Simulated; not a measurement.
Level of theory: DFT PBE, scalar-relativistic, plane waves, PAW. Settings: cutoff 420 eV, Γ-centred meshes spaced at most about 0.3 Å⁻¹, and about 0.25 Å⁻¹ or finer for metals (2π included), Gaussian smearing. No spin polarisation in the final relaxations.

Temperature and zero-point effects are left out.

Two forms of Si2As were relaxed alike.

A.

```
Si As
1.0
     4.13097    0.00000    0.00000
    -2.06549    3.57753    0.00000
     0.00000    0.00000    3.49850
Si As
2 1
Direct
  0.33333 0.66667 0.50000
  0.66667 0.33333 0.50000
  0.00000 0.00000 0.00000
```

B.

```
Si As
1.0
     3.28136    0.00000    0.00000
     0.00000    3.28136    0.00000
     0.00000    0.00000   10.15054
Si As
4 2
Direct
  0.50000 0.00000 0.78408
  0.00000 0.50000 0.21592
  0.50000 0.00000 0.09750
  0.00000 0.50000 0.90250
  0.50000 0.00000 0.34713
  0.00000 0.50000 0.65287
```

Question: Which is lower in energy, and by how much?

Answer: B is lower, by 69 meV/atom. A has the AlB2 type, space group P6/mmm (No. 191), 17.2 Å³/atom and no gap on its mesh; B has space group P4/nmm (No. 129), 18.2 Å³/atom and no gap. Counting As atoms around Si (those within 1.25 times the shortest such distance or 1.15 times the sum of covalent radii; the shortest distance is added where it exceeds 1.18 times the sum of covalent radii; a slash parts the counts of unlike sites), A has Si 6 from 3.0 Å and B has Si 1/4. A holds Si–Si nets (shortest 2.39 Å); in B the shortest Si–Si distance is 2.61 Å, near bonding range too. Even the lower one lies +0.45 eV/atom against the reference forms of the elements (uncorrected), so neither is stable at this level. Both come from invented guesses. A third cell relaxed alike, in P4/nmm, lies 20 meV/atom below the lower of the two.

No dispersion correction is applied, so the spacing and binding between layers, chains or molecules are poorly described (P4/nmm), and this can change margins and order among such cells. In P6/mmm an odd number of electrons in the primitive cell allows no gap without spin; a larger cell or a magnetic state could open one. A magnetic state wasn't ruled out in cells without spin, among them P6/mmm. Cells relaxed within their symmetry can be saddle points.

Time and hardware: 3 of the runs behind this (PBE cell relaxation; inputs of 3 to 6 atoms) took 15 s to 2.1 min of wall time each, on one thread of Intel Xeon 6975P-C (Granite Rapids). Launch command: `dft run input.yaml --threads 1 --pin off --max-ram 2560MiB --backend cpu --events-out ev --progress --plain --runs-dir out`. The hosts were shared, and the program was a development build.
